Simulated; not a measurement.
Debugging a ranking of structure types by relaxed energy of Sb on several prototypes (Python API).

Script `sb_prototypes.py`:
```python
# -*- coding: utf-8 -*-
"""Sb on common prototypes, each relaxed."""

import logging
import sys

import dft as az
import numpy as np
import pandas as pd
import spglib

logging.basicConfig(stream=sys.stdout, format="%(name)s: %(message)s")
log = logging.getLogger("dft_job")
log.setLevel(logging.INFO)


def fcc(A, a):
    return (
        az.Lattice.fcc(a)
        .space_group(225)
        .atom(A, [0, 0, 0])
        .primitive()
    )


def diamond(a_site, a):
    return az.Crystal.diamond(a_site, a=a)


def hcp(first, a):
    return (
        az.Lattice.from_parameters(a, a, 1.633 * a, alpha=90, beta=90, gamma=120)
        .space_group(194)
        .atom(first, [1 / 3, 2 / 3, 0.25])
    )


def bcc(A, a):
    return az.Crystal.bcc(A, a=a)


def compute(name, crystal, relax=True):
    calc = (
        crystal.calculation()
        .functional("pbe")
        .basis(450)
        .kpoints(spacing=0.15)
        .occupations("gaussian", width=0.05)
        .stress()
        .band_table()
    )
    if relax:
        calc = calc.relax(force_tolerance=0.03, max_steps=30, cell=True)
    return calc.run(threads=1, backend="cpu")

def bulk_modulus(name, outcome, step=0.015):
    # B = -V dP/dV from the pressures of two uniformly scaled cells, atoms held at their fractions
    pressure = []
    for factor in (1 - step, 1.0, 1 + step):
        cell = az.Crystal(lattice=az.Lattice.of(outcome.lattice.cell_ang * factor ** (1 / 3)))
        for site in outcome.report["lattice"]["sites"]:
            cell = cell.atom(site["symbol"], site["position_frac"])
        pressure.append(np.trace(compute(name, cell, relax=False).report["stress_gpa"]) / 3)
    slope, bend = (pressure[0] - pressure[2]) / (2 * step), abs(pressure[0] + pressure[2] - 2 * pressure[1])
    # a jump of mesh or basis between the cells shows as a kink: no modulus then
    return float(slope) if bend < 12 * step**2 * abs(slope) + 0.15 and abs(pressure[1]) < 1.5 else float("nan")


def space_group(outcome):
    sites = outcome.report["lattice"]["sites"]
    kinds = sorted({site["symbol"] for site in sites})
    cell = (outcome.lattice.cell_ang, [site["position_frac"] for site in sites], [kinds.index(site["symbol"]) for site in sites])
    return spglib.get_spacegroup(cell, symprec=0.01)


def volume_per_atom(outcome):
    return abs(np.linalg.det(outcome.lattice.cell_ang)) / len(outcome.lattice.sites)

# a is a first guess in angstrom
phases = {}
phases["fcc"] = fcc("Sb", 4.94)
phases["diamond"] = diamond("Sb", 6.8)
phases["hcp"] = hcp("Sb", 3.5)
phases["bcc"] = bcc("Sb", 3.92)

done = {}
for name, crystal in phases.items():
    try:
        done[name] = compute(name, crystal)
    except az.NonConvergedError as error:
        print(name, "did not converge:", str(error)[:120])

energy = {name: o.report["energy_sigma0_ev"] for name, o in done.items()}
lowest = min(energy.values())
rows = [(name, len(o.lattice.sites), 1000 * (energy[name] - lowest), space_group(o), volume_per_atom(o), bulk_modulus(name, o)) for name, o in done.items()]
rows.sort(key=lambda row: row[2])
print(pd.DataFrame(rows, columns=["phase", "atoms", "dE (meV/atom)", "space group", "V (A^3/atom)", "B (GPa)"]).round(4).to_string(index=False))
```

```console
$ python sb_prototypes.py
  phase  atoms  dE (meV/atom)    space group  V (A^3/atom)  B (GPa)
    hcp      2         0.0000 P6_3/mmc (194)       27.4559  58.6243
diamond      2        46.7097    Fd-3m (227)       42.5522  30.7095
    bcc      1   6484158.7642    Im-3m (229)       27.2737  54.9741
    fcc      1   6484239.3150    Fm-3m (225)       27.5074  56.1069
```

The script ran to its end, but the result can't be trusted. Why?

The fault: energies of cells with unlike numbers of atoms are compared without dividing by the count. The change:

```diff
--- before
+++ after
@@ -92,3 +92,3 @@
 
-energy = {name: o.report["energy_sigma0_ev"] for name, o in done.items()}
+energy = {name: o.report["energy_sigma0_ev"] / len(o.lattice.sites) for name, o in done.items()}
 lowest = min(energy.values())
```

After the fix:

```console
$ python sb_prototypes.py
  phase  atoms  dE (meV/atom)    space group  V (A^3/atom)  B (GPa)
    bcc      1         0.0000    Im-3m (229)       27.2737  54.9741
    hcp      2        47.1344 P6_3/mmc (194)       27.4559  58.6243
diamond      2        70.4892    Fd-3m (227)       42.5522  30.7095
    fcc      1        80.5508    Fm-3m (225)       27.5074  56.1069
```

Notes:
- Pressure is positive in compression.
- The cells are built on prototypes, so most aren't the phase found in nature. Rows bear the name of their start, and a relaxation keeps or raises the symmetry. Differences under about 40 meV an atom lie within the error of mesh and functional.
- Timing: 2.7 min on 1 thread of Intel(R) Xeon(R) Platinum 8259CL CPU @ 2.50GHz (Skylake/Cascade Lake) (shared host), peak memory 0.61 GiB.
